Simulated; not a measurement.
# Polymorphs of Mg₃Cd₂S₅

These are results of DFT PBE, scalar-relativistic, plane waves, PAW, not measurements. Settings: cutoff 420 eV, Γ-centred meshes spaced at most about 0.3 Å⁻¹ (2π included), Gaussian smearing. No spin polarisation.

The zero of energy is the elements' standard structures at the same level; no fitted shifts are applied.

Temperature and zero-point effects are left out. The comparison covers the computed candidates alone. Kohn–Sham gaps at this level usually fall short of measured ones. The reference form of S is held partly by dispersion forces, which this level lacks.

Invented guesses were relaxed alike, and ends that match in structure were merged. ΔE counts from the first row. Coordination counts S atoms around Cd and Mg (those within 1.25 times the shortest such distance or 1.15 times the sum of covalent radii, 1.27 where that leaves under three). The ends were matched against large subsets of the Crystallography Open Database and the Materials Project, so a missing match doesn't prove that a structure is unreported.

```tsv
#	reached from	type and space group	atoms	Å³/atom	coordination	ΔE (meV/atom)	gap on mesh (eV)	in databases
1	Mg and Cd ordered on zinc blende sites	I-4m2 (No. 119)	10	24.2	Mg 4, Cd 4	0	2.22	no match
2	Mg and Cd ordered on rock salt sites	I4/mmm (No. 139)	10	19.1	Mg 6, Cd 6	61	1.04	no match
3	Mg and Cd ordered on rock salt sites	I4/mmm (No. 139)	10	19.2	Mg 6, Cd 6	68	0.87	no match
```

The lowest: Space group I-4m2 (No. 119), tetragonal, a = 4.100 Å, c = 28.814 Å. Around Mg on a site of symmetry 2mm lie 4 S at 2.47–2.48 Å; Mg on a site of symmetry -4m2 is surrounded by 4 S at 2.47 Å; around Cd lie 4 S at 2.56 Å; around S on a site of symmetry 2mm lie 2 Mg at 2.47 Å and 2 Cd at 2.56 Å; S on a second site of symmetry 2mm is surrounded by 2 Mg at 2.47 Å and 2 Cd at 2.56 Å; 1 more site not described. Its energy over the elements is −1.120 eV/atom. Whether it is stable depends on the other phases of the system, which aren't compared here. An observed structure of this formula, if there is one, may be missing.

```cif
data_structure
_symmetry_space_group_name_H-M 'I-4m2'
_symmetry_Int_Tables_number 119
_cell_length_a 4.1000
_cell_length_b 4.1000
_cell_length_c 28.8137
_cell_angle_alpha 90.000
_cell_angle_beta 90.000
_cell_angle_gamma 90.000
_cell_volume 484.36
loop_
_atom_site_label
_atom_site_type_symbol
_atom_site_symmetry_multiplicity
_atom_site_Wyckoff_symbol
_atom_site_fract_x
_atom_site_fract_y
_atom_site_fract_z
_atom_site_occupancy
Mg1 Mg 4 e 0.50000 0.50000 0.20182 1
Mg2 Mg 2 b 0.50000 0.50000 0.00000 1
Cd1 Cd 4 e 0.50000 0.50000 0.39907 1
S1 S 4 f 0.50000 0.00000 0.34590 1
S2 S 4 f 0.00000 0.50000 0.45226 1
S3 S 2 c 0.00000 0.50000 0.25000 1
```

The second: Space group I4/mmm (No. 139), tetragonal, a = 3.781 Å, c = 26.788 Å. Mg on a site of symmetry 4mm has 6 S at 2.59–2.67 Å; Mg on a site of symmetry 4/mmm is surrounded by 6 S at 2.58–2.67 Å; around Cd lie 6 S at 2.67–2.81 Å; S on a site of symmetry 4mm is surrounded by 5 Cd at 2.67–2.81 Å and 1 Mg at 2.67 Å; 2 more sites not described. Counting S atoms around Cd and Mg, the first has Mg 4, Cd 4 and the second has Mg 6, Cd 6. Shaken at random and relaxed again, row 1 came back. Shaken at random and relaxed again, row 2 came back. Shaken at random and relaxed again, row 3 came back. Cells without such a test can be saddle points. Some candidate types were left out of the draw beforehand, so a known form may be missing.
